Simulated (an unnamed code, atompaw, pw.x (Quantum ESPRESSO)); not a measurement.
aluminium: does the PAW (atompaw) potential hold in the solid?

```json
{"Element": "Al (Z = 13)", "Generator": "atompaw 4.2.0.5", "Type": "PAW", "Functional": "PBEsol", "Relativity": "scalar-relativistic", "Frozen core": "[Ne]", "Valence charge": "3", "Reference configuration": "3s2 3p1", "Partial waves": "3s (bound): rc 3.00 bohr; 3s channel at -0.25 Ry: rc 3.00 bohr; 3p (bound): rc 2.85 bohr; 3p channel at 2.35 Ry: rc 2.85 bohr; 3d channel at 0.45 Ry: rc 3.00 bohr; 3d channel at 1.4 Ry: rc 3.00 bohr", "Local potential": "troulliermartins scheme with l = 3 at 0 Ry, radius 2.95 bohr", "Core correction": "smooth core density matched at 1.60 bohr", "Augmentation charge": "sinc compensation charge, radius 2.20 bohr; PAW radius 3.00 bohr; waves and projectors: custom polynom gramschmidtortho"}
```

Atomic tests: cutoffs needed: 6 Ry and 6 Ry (the cutoffs (Ry, on a coarse ladder) from which the occupation-weighted sum of valence levels, in a spherical-Bessel basis at the reference potential, stays within 10 and 1 mRy of its value at 400 Ry); ghost test: no extra level below or beside the all-electron valence levels (s, p, d, f tested) (spherical-Bessel basis up to 400 Ry, 20 bohr box); lowest eigenvalue of the overlap operator: 0.18 (s channel).

Crystal test: bcc Al in pw.x 7.5, no spin, 14³ k-points, Fermi–Dirac smearing 0.01 Ry, cutoffs 40/400 Ry. The reference is all-electron LAPW (unnamed code) with the same functional, mesh and smearing; V0 and B0 come from Birch–Murnaghan fits to the pressures at five volumes. Errors are pseudo minus all-electron; Δ is the rms difference of the E(V) curves that follow from these fits, minima aligned, over ±6 % about the mean V0. Mesh and smearing are coarse, so the numbers serve the comparison and aren't converged zero-temperature values; the lattice is a test structure that the element need not adopt.

```json
{"V (Å³/atom)": "15.746", "P all-electron (GPa)": "4.37", "P pseudo (GPa)": "4.49"}
{"V (Å³/atom)": "16.161", "P all-electron (GPa)": "2.13", "P pseudo (GPa)": "2.23"}
{"V (Å³/atom)": "16.575", "P all-electron (GPa)": "0.16", "P pseudo (GPa)": "0.25"}
{"V (Å³/atom)": "16.989", "P all-electron (GPa)": "-1.55", "P pseudo (GPa)": "-1.48"}
{"V (Å³/atom)": "17.404", "P all-electron (GPa)": "-3.06", "P pseudo (GPa)": "-2.99"}
```

All-electron: a0 = 3.215 Å (V0 = 16.61 Å³/atom), B0 = 72.6 GPa.

Pseudopotential: mean pressure error (GPa): +0.09; a0 (Å): 3.216; a0 error (%): +0.04; B0 error (%): +0.3; Δ (meV/atom): 0.3. The largest radius (3.00 bohr) exceeds half the bond length (2.63 bohr), so the spheres overlap, which is one possible source of error among others.

Q: At the middle volume, how do free energy and pressure move when the wave cutoff is lowered (ecutrho held at 400 Ry)?

A:

| cutoff (Ry) | shift of F (meV/atom) | shift of P (GPa) |
| --- | --- | --- |
| 18 | +0.1 | +0.00 |
| 24 | +0.0 | +0.00 |
| 32 | +0.0 | +0.00 |

Input at the middle volume:

```
&control
  calculation='scf', prefix='x', pseudo_dir='./', outdir='./tmp', tstress=.true., disk_io='low'
/
&system
  ibrav=0, nat=1, ntyp=1, ecutwfc=40, ecutrho=400, nbnd=8,
  occupations='smearing', smearing='fd', degauss=0.01
/
&electrons
  conv_thr=1e-09, mixing_beta=0.4, electron_maxstep=70
/
ATOMIC_SPECIES
Al 1.0 Al.UPF
CELL_PARAMETERS angstrom
  -1.60619344 1.60619344 1.60619344
  1.60619344 -1.60619344 1.60619344
  1.60619344 1.60619344 -1.60619344
ATOMIC_POSITIONS crystal
Al 0.0000 0.0000 0.0000
K_POINTS automatic
14 14 14 0 0 0
```

```bash
pw.x < Al.scf.in > Al.scf.out
```

Lines of the output:

```
Message from routine setup:
     using ibrav=0 with symmetry is DISCOURAGED, use correct ibrav instead
     lattice parameter (alat)  =       5.2572  a.u.
     unit-cell volume          =     111.8536 (a.u.)^3
     number of electrons       =         3.00
     number of Kohn-Sham states=            8
     kinetic-energy cutoff     =      40.0000  Ry
     charge density cutoff     =     400.0000  Ry
     scf convergence threshold =      1.0E-09
     Exchange-correlation= SLA PW PSX PSC
     number of k points=   104  Fermi-Dirac smearing, width (Ry)=  0.0100
     iteration #  1     ecut=    40.00 Ry     beta= 0.40
     total energy              =     -38.51008002 Ry
     estimated scf accuracy    <       0.00573200 Ry
     iteration #  2     ecut=    40.00 Ry     beta= 0.40
     negative rho (up, down):  8.768E-06 0.000E+00
     total energy              =     -38.50938193 Ry
     estimated scf accuracy    <       0.00175894 Ry
     iteration #  3     ecut=    40.00 Ry     beta= 0.40
     negative rho (up, down):  5.656E-06 0.000E+00
     total energy              =     -38.50949653 Ry
     estimated scf accuracy    <       0.00000127 Ry
     iteration #  4     ecut=    40.00 Ry     beta= 0.40
     negative rho (up, down):  2.169E-06 0.000E+00
     total energy              =     -38.50950287 Ry
     estimated scf accuracy    <       0.00000025 Ry
     iteration #  5     ecut=    40.00 Ry     beta= 0.40
     negative rho (up, down):  1.839E-06 0.000E+00
     total energy              =     -38.50950293 Ry
     estimated scf accuracy    <       0.00000010 Ry
     iteration #  6     ecut=    40.00 Ry     beta= 0.40
     negative rho (up, down):  1.276E-06 0.000E+00
     total energy              =     -38.50950293 Ry
     estimated scf accuracy    <          1.3E-09 Ry
     iteration #  7     ecut=    40.00 Ry     beta= 0.40
     negative rho (up, down):  1.317E-06 0.000E+00
     total energy              =     -38.50950293 Ry
     estimated scf accuracy    <          1.3E-09 Ry
     iteration #  8     ecut=    40.00 Ry     beta= 0.40
     negative rho (up, down):  1.468E-06 0.000E+00
     the Fermi energy is     7.8316 ev
!    total energy              =     -38.50950293 Ry
     estimated scf accuracy    <          1.3E-10 Ry
     smearing contrib. (-TS)   =      -0.00173761 Ry
     The total energy is F=E-TS. E is the sum of the following terms:
     one-electron contribution =       3.16046875 Ry
     hartree contribution      =       0.00485881 Ry
     xc contribution           =      -2.33788958 Ry
     ewald contribution        =      -5.39542568 Ry
     one-center paw contrib.   =     -33.93977763 Ry
     convergence has been achieved in   8 iterations
     negative rho (up, down):  1.468E-06 0.000E+00
          total   stress  (Ry/bohr**3)                   (kbar)     P=        2.54
```

The run at the middle volume (104 k-points, 8 iterations) took about 5.8 s on one core of a shared host (AMD EPYC 9R45 96-Core Processor, 96 threads, 376 GiB, load 66).
